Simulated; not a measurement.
# Be under compression: one row to predict

The cell was reached from a generator's guess, though it ends in a space group that the Crystallography Open Database lists for this formula.

All numbers below come from DFT PBE, scalar-relativistic, plane waves, PAW. Settings of the last relaxation (2-atom cell): 420 eV, 30×30×16 k points, Gaussian smearing of 0.10 eV, no spin polarisation.

```yaml
crystal:
  lattice:
    - [2.26449, 0.00000, 0.00000]
    - [-1.13225, 1.96111, 0.00000]
    - [0.00000, 0.00000, 3.56140]
  atoms:
    - { symbol: Be, position: [0.33333, 0.66667, 0.25000] }
    - { symbol: Be, position: [0.66667, 0.33333, 0.75000] }
```

The cell was set to several volumes, with shape and atoms relaxed at each where symmetry leaves them free. Pressure is positive in compression, and energies count from the lowest row. No row has a gap on its mesh.

```csv
row,V (Å³/atom),P (GPa),ΔE (meV/atom)
1,6.959,19.42,52.5
2,7.196,?,?
3,7.433,8.44,12.0
4,7.671,3.95,2.9
5,7.908,0.01,0.0
6,8.145,-3.44,2.6
7,8.382,-6.48,10.0
8,8.699,-9.98,26.3
```

Problem. Find B = −V·ΔP/ΔV from rows 4 and 6 and from rows 1 and 3, and from the two its slope B′ and its value B0 at zero pressure.

Solution. Rows 4 and 6 give −(7.671 + 8.145)/2 × (-3.44 − (3.95))/(8.145 − 7.671) = 123.3 GPa at a mean pressure of 0.26 GPa. Rows 1 and 3 give −(6.959 + 7.433)/2 × (8.44 − (19.42))/(7.433 − 6.959) = 166.7 GPa at a mean pressure of 13.93 GPa. So B′ = (166.7 − 123.3)/(13.93 − (0.26)) = 3.17 and B0 = 123.3 − 3.17 × (0.26) = 122.5 GPa. A third-order Birch–Murnaghan fit to all the energies gives B0 = 122.9 GPa and B′ = 3.3.

Problem. Estimate the pressure and energy of row 2.

Solution. From row 5, V0 = 7.908 × (1 + (0.01)/122.5) = 7.909 Å³/atom. Murnaghan's form P = (B0/B′)·[(V0/V)^B′ − 1] gives (122.5/3.17) × [(7.909/7.196)^3.17 − 1] = 13.49 GPa; the computed pressure is 13.56 GPa, so the estimate is off by -0.07 GPa. The work of compression from row 3, with the mean of the two pressures, gives ΔE = 12.0 + (13.49 + 8.44)/2 × (7.433 − 7.196)/160.2 × 1000 = 28.2 meV/atom (1 eV/Å³ = 160.2 GPa); the computed value is 28.2 meV/atom.

All volumes keep the k mesh of the relaxed cell. A later test with randomly moved atoms came back to the same energy, though modes that don't fit the test's cell weren't probed.

Wall time of the runs with 2 atoms in the input, where recorded: PBE fixed-volume relaxation (7 runs), 29 to 38 s each; PBE cell relaxation, 41 s. They ran on one thread of Arm Neoverse N1. Launch command: `dft run input.yaml --threads 1 --pin off --max-ram 2560MiB --backend cpu --events-out ev --progress --plain --runs-dir out`. Each time covers all that its run computed. The hosts were shared with other jobs. The program was a development build.
